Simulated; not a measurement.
Na2Te (antiCdI2 structure)

Computed with an electronic-structure code (plane waves, PAW, 420 eV cutoff): PBE, scalar-relativistic, no spin polarisation, 8×8×8 k-mesh, Gaussian smearing of 0.05 eV. The datasets are the program's generated set soft_2.

```yaml
crystal:
  lattice:
    - [4.99442, 0.00000, 0.00000]
    - [-2.49721, 4.32529, 0.00000]
    - [0.00000, 0.00000, 5.11324]
  atoms:
    - { symbol: Na, position: [0.33333, 0.66667, 0.21224] }
    - { symbol: Na, position: [0.66667, 0.33333, 0.78776] }
    - { symbol: Te, position: [0.00000, 0.00000, 0.00000] }
```

This is a trial structure; measured cells of the compound in the Crystallography Open Database are in space group Fm-3m.

The geometry was relaxed with PBE and stays fixed; the gap of the first row includes a band path, the others are on their meshes. A negative pressure means that the level wants a smaller cell.

| level | k-mesh | gap (eV) | P (GPa) | rough cost (core-min) |
| --- | --- | --- | --- | --- |
| PBE | 8×8×8 | 1.11 | 0.0 | – |
| PBE with spin–orbit coupling | 8×8×8 | 1.09 | 0.0 | 1.3 |
| HSE06 | 4×4×4 | 1.85 | -0.3 | 0.8 |
| PBEsol | 8×8×8 | 1.06 | -0.6 | 0.16 |
| LDA | 8×8×8 | 0.97 | -1.4 | 0.15 |

Question: Give the gap and the pressure for r²SCAN (8×8×8, 500 eV).

Answer: Gap 1.61 eV, pressure -0.3 GPa; cost about 26 core-seconds.

**Reading the ladder.**

The pressures rise from LDA over PBEsol to PBE. The gradient terms favour an uneven density and so weaken the binding; PBEsol's are smaller than PBE's, and LDA has none.

Spin–orbit coupling leaves the gap on the mesh nearly as it is, so the states at the edges carry little orbital momentum on heavy atoms, or both edges shift alike.

HSE06 widens the gap from 1.12 to 1.85 eV (meshes differ): its quarter of short-range exact exchange removes part of the self-interaction that holds occupied states too high in PBE.

Semilocal functionals underestimate band gaps, commonly by a third or more.

The hybrid's mesh is coarser. The hybrid's pressure is less tightly converged. Pressures are a third of the stress tensor's trace; costs are rough, on shared cores (Arm Neoverse V1).
